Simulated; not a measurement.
## What SiGeO4 (built on the sites of a database entry of SiO2) distorts into

Wanted: the energy along a soft mode of SiGeO4 (built on the sites of a database entry of SiO2) and the structure at the end.

Program: an electronic-structure code. Level of theory: DFT PBEsol, scalar-relativistic, plane waves, PseudoDojo norm-conserving pseudopotentials. Results are calculated unless marked as measured.

The structure was built from a prototype and need not be the compound's stable phase.

**1. The starting structure**

The structure is cubic, space group F-43m (No. 216). Conventional cell: a = 7.676 Å, b = 7.676 Å, c = 7.676 Å, α = 90.00°, β = 90.00°, γ = 90.00°. Nearest to Si lie 4 O at 1.61 Å. Nearest to Ge lie 4 O at 1.72 Å. Nearest to O lie 1 Si at 1.61 Å and 1 Ge at 1.72 Å. Farther neighbours and most contacts between anions are not listed.

**2. Phonons on a q mesh**

The cell comes from relaxations at this level that are not shown. Stability and thermal properties need the whole zone. Linear response on a 2×2×2 q mesh gives force constants as far as a supercell of that size would, and the tensors from the zone-centre run are typed in so that the long-range dipole term is interpolated apart.

Input file input.yaml:

```yaml
crystal:
  lattice:
    - [0.0, 3.8379174859, 3.8379174859]
    - [3.8379174859, 0.0, 3.8379174859]
    - [3.8379174859, 3.8379174859, 0.0]
  atoms:
    - { symbol: Si, position: [0.0, 0.0, 0.0] }
    - { symbol: Ge, position: [0.25, 0.25, 0.25] }
    - { symbol: O, position: [0.1209006003, 0.1209006003, 0.1209006003] }
    - { symbol: O, position: [0.6372981992, 0.1209006003, 0.1209006003] }
    - { symbol: O, position: [0.1209006003, 0.1209006003, 0.6372981992] }
    - { symbol: O, position: [0.1209006003, 0.6372981992, 0.1209006003] }
kpoints:
  mp_grid: { grid: [4, 4, 4] }
hamiltonian:
  xc: pbesol
  pseudopotentials: { kind: nc, accuracy: standard }
scf:
  occupations: { method: fixed }
output:
  eigenvalues: true
phonons:
  method: dfpt
  qmesh: [2, 2, 2]
  temperatures: { t_max: 1000, t_step: 50 }
  qpath:
    path:
      - [[0.0, 0.0, 0.0], [-0.5, -0.5, 0.0], [-0.375, -0.375, 0.25]]
      - [[-0.375, 0.0, 0.375], [0.0, 0.0, 0.0], [0.0, 0.0, 0.5], [-0.5, -0.25, 0.25], [-0.5, -0.5, 0.0]]
    npoints: 10
  non_analytic_term:
    high_frequency_dielectric_tensor: [[2.1815, 0.0, 0.0], [0.0, 2.1815, 0.0], [0.0, 0.0, 2.1815]]
    born_effective_charges:
      - { species: Si, tensor: [[3.641, 0.0, 0.0], [0.0, 3.641, 0.0], [0.0, 0.0, 3.641]] }
      - { species: Ge, tensor: [[3.5445, 0.0, 0.0], [0.0, 3.5445, 0.0], [0.0, 0.0, 3.5445]] }
      - { species: O, tensor: [[-1.7964, -0.8221, -0.8221], [-0.8221, -1.7964, -0.8221], [-0.8221, -0.8221, -1.7964]] }
      - { species: O, tensor: [[-1.7964, 0.8221, 0.8221], [0.8221, -1.7964, -0.8221], [0.8221, -0.8221, -1.7964]] }
      - { species: O, tensor: [[-1.7964, -0.8221, 0.8221], [-0.8221, -1.7964, 0.8221], [0.8221, 0.8221, -1.7964]] }
      - { species: O, tensor: [[-1.7964, 0.8221, -0.8221], [0.8221, -1.7964, 0.8221], [-0.8221, 0.8221, -1.7964]] }
    source: "zone-centre run at this cell"
```

The run is started by

```bash
> dft run input.yaml --threads 8 --pin off --max-ram 14336MiB --backend cpu --events-out ev --progress --plain --runs-dir out
```

Numbers of over 12 decimals in the logs are rounded to 6 here.

Output:

```text
Warning: phonons: the dynamical matrix that this run interpolates holds no multipole term above the dipole-dipole one, and a site of this crystal is no centre of inversion, so its interpolated transverse optical and acoustic branches and sound speeds can stay off near Gamma, and the density of states and the thermodynamics with them. What a run solves at a wave vector of phonons.qpoints, Gamma apart, where the deck admits one, is free of this, and under fd what a larger phonons.supercell samples
Engine: dft, x86_64-unknown-linux-gnu
Pseudopotentials: kind: nc
Pseudopotential: Si, nc, valence charge 4, recommended cutoff 489.804952 eV (normal), Si.nc.paw (PseudoDojo's, or run here from an input of PseudoDojo's; its table is named by hamiltonian.pseudopotentials.accuracy)
Pseudopotential: Ge, nc, valence charge 14, recommended cutoff 1061.244064 eV (normal), Ge.nc.paw (PseudoDojo's, or run here from an input of PseudoDojo's; its table is named by hamiltonian.pseudopotentials.accuracy)
Pseudopotential: O, nc, valence charge 6, recommended cutoff 1142.878222 eV (normal), O.nc.paw (PseudoDojo's, or run here from an input of PseudoDojo's; its table is named by hamiltonian.pseudopotentials.accuracy)
Functional definition: PBEsol
  exchange = pbesol_x
  correlation = pbesol_c
Crystal: 6 atoms, lattice volume = 113.062 Å³
Basis set: ecut = 1142.878222 eV, 9841 PW (Γ), exchange–correlation on 120×120×120 points (8 copies of the dense FFT grid, shifted against one another)
Bands: 27, of which v1, the nominal top of the filled ones, is band 21 counted from 1 (20 counted from 0)
Symmetry: 24 space group operations
k-points: 8 of 64 (time reversal used)
Non-local potential: Si, projectors of the file, l = 0: 2, l = 1: 2, l = 2: 2
Non-local potential: Ge, projectors of the file, l = 0: 2, l = 1: 2, l = 2: 2
Non-local potential: O, projectors of the file, l = 0: 2, l = 1: 2, l = 2: 1
Initial density: superposition of atomic densities (chi_scale 0.1, normalization cell, long waves kept (reshape's long-wave potential 0.07 eV rms))
Initial wavefunctions: pseudopotential atomic-orbital guess
Functional: x = pbesol(κ = 0.804, μ = 0.123457), c = pbesol(β = 0.046)
SCF iter   1: F=—  HF=-4343.577025 eV  |F-HF|=—  |Δ(HF+E_count)|=         —  Δρ=9.28e-2  dr2=8.14e0  ethr=3.10e-3  ⟨swp⟩=5.0  Hψ=977  notcnv=0  defer=28
preconditioner: auto → none  [insulator: Δε(μ)=5.044 eV  Ē_g=20.695 eV  n_scr=14 (ndim 8)  ℏωp=22.6 eV  f_vac=0.302  ε∞_Penn≈2.2]
SCF iter   2: F=—  HF=-4341.176492 eV  |F-HF|=—  |Δ(HF+E_count)|=    2.40e0  Δρ=4.42e-2  dr2=9.07e-1  ethr=3.10e-3  ⟨swp⟩=3.8  Hψ=596  notcnv=0  defer=25
SCF iter   3: F=—  HF=-4340.946491 eV  |F-HF|=—  |Δ(HF+E_count)|=   2.30e-1  Δρ=1.44e-2  dr2=1.13e-1  ethr=2.16e-3  ⟨swp⟩=2.0  Hψ=338  notcnv=0  defer=31
SCF iter   4: F=—  HF=-4340.935153 eV  |F-HF|=—  |Δ(HF+E_count)|=   1.13e-2  Δρ=4.24e-3  dr2=1.05e-2  ethr=2.70e-4  ⟨swp⟩=2.2  Hψ=368  notcnv=0  defer=32
SCF iter   5: F=—  HF=-4340.933881 eV  |F-HF|=—  |Δ(HF+E_count)|=   1.27e-3  Δρ=8.04e-4  dr2=3.62e-4  ethr=2.50e-5  ⟨swp⟩=3.4  Hψ=407  notcnv=0  defer=32
SCF iter   6: F=—  HF=-4340.933950 eV  |F-HF|=—  |Δ(HF+E_count)|=   6.89e-5  Δρ=1.46e-4  dr2=6.58e-6  ethr=8.63e-7  ⟨swp⟩=2.4  Hψ=346  notcnv=0  defer=32
SCF iter   7: F=—  HF=-4340.933968 eV  |F-HF|=—  |Δ(HF+E_count)|=   1.82e-5  Δρ=3.12e-5  dr2=4.88e-7  ethr=1.57e-8  ⟨swp⟩=2.0  Hψ=335  notcnv=0  defer=32
SCF iter   8: F=—  HF=-4340.933746 eV  |F-HF|=—  |Δ(HF+E_count)|=   2.23e-4  Δρ=5.80e-6  dr2=1.74e-8  ethr=1.16e-9  ⟨swp⟩=2.2  Hψ=335  notcnv=0  defer=29
SCF iter   9: F=—  HF=-4340.933746 eV  |F-HF|=—  |Δ(HF+E_count)|=   2.05e-9  Δρ=6.57e-7  dr2=1.73e-10  ethr=4.15e-11  ⟨swp⟩=2.0  Hψ=371  notcnv=0  defer=29
SCF iter  10: F=-4340.933746 eV  HF=-4340.933746 eV  |F-HF|=2.73e-12  |Δ(HF+E_count)|=  3.00e-11  Δρ=1.02e-7  dr2=3.55e-12  ethr=1.00e-12  ⟨swp⟩=16.2  Hψ=1625  notcnv=0
SCF 1 converged in 10 iterations: F = -4340.933746 eV  dr2 = 3.55e-12
NSCF: frozen V_eff on 8 k-points
NSCF: frozen V_eff on 24 k-points
DFPT response loops at q = (0, 0, 0) (fractional): preconditioner auto → none (the input reference at scf.mixing.eps_inf says where Resta's filter doesn't serve); β = 0.50; Broyden in place of MSR1
NSCF: frozen V_eff on 72 k-points
DFPT response loops at q = (0, 0, -0.5) (fractional): mixed as the last ones told, above
NSCF: frozen V_eff on 72 k-points
DFPT response loops at q = (0, -0.5, -0.5) (fractional): mixed as the last ones told, above
SCF converged after 10 iterations
Free energy (F): -4340.933746 eV
Harris-Foulkes:  -4340.933746 eV  (|F-HF|=2.73e-12)
Internal energy: -4340.933746 eV  (E = F + TS)
E sigma→0 (E₀):  -4340.933746 eV
Fermi energy:    0.223977 eV
--- Per-component energies (eV) ---
  E_band       = -441.278532
  E_kinetic    = 3123.477334
  E_local      = -5456.542008  (includes V_loc(G=0)·N_el)
  E_nonlocal   = -1588.351388
  E_hartree    = 2217.259608
  E_xc         = -1086.764843
  E_vxc        = -954.381737  (∫ρ·V_xc dr)
  E_ewald      = -1550.012449
  E_smearing   = -0.000000  (= −TS)
  E_closure    = 0.000000  (closes the sum)
  Σ components = -4340.933746   (vs F -4340.933746, Δ=0.00e0)
--- Band table (eV; the first three rows and the last of 8) ---
  k-point 0: bands = [... 17 lower, -1.3482, 0.2194, 0.2194, 0.2194, 4.5342, 7.3401, 8.5999, 8.5999, ... 2 higher]
  k-point 1: bands = [... 17 lower, -1.3861, -0.1228, -0.1228, 0.2217, 5.2831, 7.7235, 8.9353, 9.1934, ... 2 higher]
  k-point 2: bands = [... 17 lower, -1.4950, -0.4571, -0.4571, 0.2240, 6.0322, 8.1405, 8.8899, 9.9328, ... 2 higher]
  k-point 7: bands = [... 17 lower, -1.1512, -0.6350, -0.4248, -0.3118, 7.0461, 8.6699, 8.8750, 9.1015, ... 2 higher]
--- Phonons (Γ-DFPT): 3 representative perturbations + reference (Σ response iterations 11) ---
  ASR residual: 1.304e-4 → 0.000e0 eV/Å²; symmetrization residual: 1.119e-5 eV/Å²
  ASR residual per site (eV/Å²): 2.92e-5 1.38e-5 1.30e-4 1.30e-4 1.30e-4 1.30e-4
  Γ frequencies (cm⁻¹): -124.44 -124.44 -124.44 0.00 0.00 0.00 281.30 281.30 293.45 293.45 293.45 587.26 587.26 587.26 1050.61 1050.61 1050.61 1144.94
--- Phonons (arbitrary-q DFPT): 3 irreducible q on the 2×2×2 mesh ---
  q = [0.0000, 0.0000, 0.0000] (star 1, of the zone-centre solve; hermiticity 5.08e-7, symmetrization 4.52e-15): -124.44 -124.44 -124.44 -0.00 0.00 0.00 281.30 281.30 293.45 293.45 293.45 587.26 587.26 587.26 1050.61 1050.61 1050.61 1144.94
  q = [0.0000, 0.0000, -0.5000] (star 4, 5 solved perturbations in 132 linear systems a pass and spin channel, the states on 36 of 64 k-point pairs; hermiticity 1.06e-6, symmetrization 5.46e-7, the responses' own estimated error 4.3e-5 eV/Å²): -124.39 -56.50 -56.50 177.30 177.30 235.51 235.51 274.64 291.91 291.91 302.08 566.34 588.92 588.92 1051.18 1051.18 1138.58 1200.05
  q = [0.0000, -0.5000, -0.5000] (star 3, 6 solved perturbations in 122 linear systems a pass and spin channel, the states on 36 of 64 k-point pairs; hermiticity 1.77e-6, symmetrization 8.87e-7, the responses' own estimated error 2.9e-5 eV/Å²): -83.75 -83.75 150.70 204.61 204.61 221.21 250.89 250.89 265.59 268.44 355.76 535.48 594.03 594.03 1052.02 1052.02 1141.49 1211.00
  sum rule: each row above includes the acoustic sum rule's correction from the zone centre's row sums; it moved no ω² by more than (1.51 cm⁻¹)²
  mesh force constants: q→R imaginary residual 1.14e-17; ASR residual 1.304e-4 → 0.000e0 eV/Å²; symmetrization residual 2.132e-14 eV/Å²
  interpolated dispersion: 63 rows × 18 modes
  density of states and harmonic sums: on the 14×14×14 q-mesh, interpolated from the force constants of a 2×2×2 supercell (with the dipole–dipole term of supplied tensors)
  largest difference from the sums on the solved wave vectors: F 2.70e-1 eV, S 3.74e-4 and C_V 1.08e-4 eV/K
  zero-point energy: 0.509206 eV/cell   skipped modes (ω ≤ 0): 207, of them read as no rigid motion or as one in doubt: 204 (1.798e0 modes/cell left out, lowest -124.44 cm⁻¹)   left out of the sums: 1.00e-1 of the cell's modes: C_V's classical limit lies that fraction below 3 k_B per atom; for a crystal, a wire or a layer, F and S can be off by more, and a phonons.interpolated_qmesh denser along its periods is the remedy for the sampling
```

The job ended after 38 s (8 threads of AMD EPYC 9R45, shared host; peak memory 2.2 GiB; 4.6 min of CPU time).

A gap read on the k-mesh alone can miss the band edges.

Numbers from this step:

| Item | Value |
| --- | --- |
| gap on the k-mesh | 4.310 eV |
| volume per atom | 18.84 Å³ |
| sum-rule residual before enforcement | 1.30e-4 eV/Å² |
| lowest frequency on the path | -124.4 cm⁻¹ |
| point group | -43m |
| highest frequency on the path or at a solved wavevector | 1211 cm⁻¹ |
| highest optical mode at the zone centre (no LO-TO term) | 1145 cm⁻¹ |
| lowest optical zone-centre mode | -124.4 cm⁻¹ |
| lowest mode on the q mesh (acoustic modes at Γ apart) | -124.4 cm⁻¹ |

Frequencies (cm⁻¹) solved at each irreducible wavevector; negative means imaginary. Frequencies by wavevector, by row:

```csv
q in reciprocal lattice units,star,mode 1,mode 2,mode 3,mode 4,mode 16,mode 17,mode 18
0 0 0,1,-124.4,-124.4,-124.4,0,1051,1051,1145
0 0 -0.5,4,-124.4,-56.5,-56.5,177.3,1051,1139,1200
0 -0.5 -0.5,3,-83.8,-83.8,150.7,204.6,1052,1142,1211
```

Interpolated from a 2×2×2 q mesh, with the LO-TO term (at Γ the limit along the path; where Γ stands inside the path, tables give the limit on arrival). Phonon branches along the path, in cm⁻¹:

```csv
point,branch 1,branch 2,branch 3,branch 4,branch 15,branch 16,branch 17,branch 18
Γ,-124,-124,-124,0,1051,1051,1145,1188
halfway,-96,-96,-35,117,1051,1051,1142,1200
X,-84,-84,151,205,1052,1052,1142,1211
halfway,-85,-45,145,188,1052,1055,1140,1208
U,-90,102,130,161,1052,1059,1139,1202
jump to K,-90,102,130,161,1052,1059,1139,1202
halfway,-111,-58,51,73,1051,1054,1140,1195
Γ,-124,-124,-124,0,1051,1051,1145,1188
halfway,-124,-80,-80,91,1051,1051,1142,1194
L,-124,-56,-56,177,1051,1051,1139,1200
halfway,-91,33,116,163,1052,1058,1138,1198
W,78,78,108,136,1054,1059,1138,1200
halfway,-50,-48,139,173,1053,1056,1140,1206
X,-84,-84,151,205,1052,1052,1142,1211
```

Symmetry leaves 3 wavevectors to solve. The lowest mode among them, the acoustic zeros apart, lies at Γ and is imaginary, 124.4i cm⁻¹, so the energy falls along it.

**3. The mode frozen in, largest atomic shift 0 Å**

The mode followed lies at Γ with frequency 124.4i cm⁻¹ and is 3-fold degenerate, the softest among the wavevectors solved. At small amplitude the distorted cell has space group no. 82 by a symmetry search on the positions. The undistorted cell that holds it gives the zero of energy on the same k mesh.

input.yaml, the sections that differ from step 2:

```yaml
scf:
  occupations: { method: gaussian, width: 0.02 }
output:
  forces: true
  stress: true
  eigenvalues: true
# crystal, kpoints, hamiltonian: as in step 2
# phonons: removed
```

Output:

```text
[...]
Crystal: 6 atoms, lattice volume = 113.062 Å³
Basis set: ecut = 1142.878222 eV, 9841 PW (Γ), exchange–correlation on 120×120×120 points (8 copies of the dense FFT grid, shifted against one another)
Bands: 27, of which v1, the nominal top of the filled ones, is band 21 counted from 1 (20 counted from 0)
Symmetry: 24 space group operations
[...]
k-point 0: bands = [... 17 lower, -1.3481, 0.2194, 0.2194, 0.2194, 4.5342, 7.3401, 8.5999, 8.5999, ... 1 higher]
  k-point 1: bands = [... 17 lower, -1.3861, -0.1227, -0.1227, 0.2217, 5.2831, 7.7235, 8.9353, 9.1934, ... 1 higher]
  k-point 2: bands = [... 17 lower, -1.4949, -0.4571, -0.4571, 0.2240, 6.0323, 8.1405, 8.8899, 9.9328, ... 1 higher]
  k-point 7: bands = [... 17 lower, -1.1511, -0.6350, -0.4248, -0.3117, 7.0461, 8.6699, 8.8750, 9.1015, ... 1 higher]
[key lines of the parts left out:]
SCF converged after 8 iterations
Free energy (F): -4340.933746 eV
Fermi energy:    2.379198 eV
P = ⅓ Tr σ = -0.0009 GPa (-0.009 kbar)
```

It took 0.64 s on 8 threads; peak memory 0.85 GiB; 4 s of CPU time.

Numbers from this step:

| Quantity | Value |
| --- | --- |
| pressure | -9.32e-4 GPa |
| energy from the undistorted cell | 0 meV/atom |

At this level the gap is 4.31 eV on the k-mesh of the self-consistent run, which can miss the band edges.

**4. The mode frozen in, largest atomic shift 0.32 Å**

The atoms are moved along the unstable eigenvector, the largest shift by 0.32 Å, with the cell fixed.

input.yaml, the sections that differ from step 3:

```yaml
crystal:
  lattice:
    - [0.0, 3.8379174859, 3.8379174859]
    - [3.8379174859, 0.0, 3.8379174859]
    - [3.8379174859, 3.8379174859, 0.0]
  atoms:
    - { symbol: Si, position: [0.0, 0.0, 0.0] }
    - { symbol: Ge, position: [0.25, 0.25, 0.25] }
    - { symbol: O, position: [0.1209006003, 0.0619430612, 0.1798581393] }
    - { symbol: O, position: [0.6372981992, 0.1798581393, 0.0619430612] }
    - { symbol: O, position: [0.1798581393, 0.1209006003, 0.6372981992] }
    - { symbol: O, position: [0.0619430612, 0.6372981992, 0.1209006003] }
# kpoints, hamiltonian, scf, output: as in step 3
```

Output:

```text
[...]
Crystal: 6 atoms, lattice volume = 113.062 Å³
Basis set: ecut = 1142.878222 eV, 9841 PW (Γ), exchange–correlation on 120×120×120 points (8 copies of the dense FFT grid, shifted against one another)
Bands: 27, of which v1, the nominal top of the filled ones, is band 21 counted from 1 (20 counted from 0)
Symmetry: 4 space group operations
[...]
k-point 0: bands = [... 17 lower, -1.2381, -0.2992, 0.0889, 0.0889, 4.1514, 7.6807, 8.2437, 8.7961, ... 1 higher]
  k-point 1: bands = [... 17 lower, -1.2710, -0.3668, -0.1228, 0.0268, 4.8445, 7.7970, 8.5439, 9.0867, ... 1 higher]
  k-point 2: bands = [... 17 lower, -1.3228, -0.5482, -0.3637, 0.0169, 5.5525, 8.1302, 8.9986, 9.1518, ... 1 higher]
  k-point 13: bands = [... 17 lower, -1.0635, -0.5841, -0.3795, -0.2998, 6.3341, 8.2597, 8.6675, 9.0776, ... 1 higher]
[key lines of the parts left out:]
SCF converged after 8 iterations
Free energy (F): -4341.004875 eV
Fermi energy:    2.120171 eV
P = ⅓ Tr σ = -5.3983 GPa (-53.983 kbar)
```

It took 0.99 s on 8 threads; peak memory 0.97 GiB; 6.9 s of CPU time.

Numbers from this step:

```
pressure                         : -5.398 GPa
gap on the k-mesh                : 4.062 eV
energy from the undistorted cell : -11.86 meV/atom
```

The energy, extrapolated to zero smearing, is -11.86 meV/atom against the undistorted cell.

The run ends at a pressure of -5.40 GPa, with forces up to 0.25 eV/Å.

**5. Energy along the mode, all amplitudes (two of the runs are shown above)**

An imaginary frequency means negative curvature, so the energy should fall and then rise again as anharmonic terms take over.

This step gave:

* depth at the lowest point sampled: 11.86 meV/atom
* largest atomic shift at that point: 0.32 Å

Energy from the parent against largest atomic shift:

```csv
largest atomic shift (Å),energy from the parent (meV/atom)
0.000,0
0.040,-0.481
0.080,-1.86
0.140,-5.20
0.220,-10.2
0.320,-11.9
0.450,8.13
```

Displacement at unit largest shift by atom:

```csv
atom,x (Å),y (Å),z (Å),size
Si1,0.000,0.000,0.000,0.000
Ge2,0.000,0.000,0.000,0.000
O3,0.000,0.707,-0.707,1.000
O4,0.000,-0.707,0.707,1.000
O5,0.000,0.707,0.707,1.000
O6,0.000,-0.707,-0.707,1.000
```

The lowest of the steps tried is at 0.32 Å, 11.9 meV/atom below the parent; the bottom of the well need not coincide with a step.

(Part 1 of 3 ends here.)

[Logs are printed without paths, hosts, clocks, repeated set-up lines and the standing remarks that a program may print on its own settings, such as how far it seeks lower states.]

[Hosts, paths, dates, database ids (printed as entryN), source tags and the programs' standing remarks are cut or masked in the printed files.]
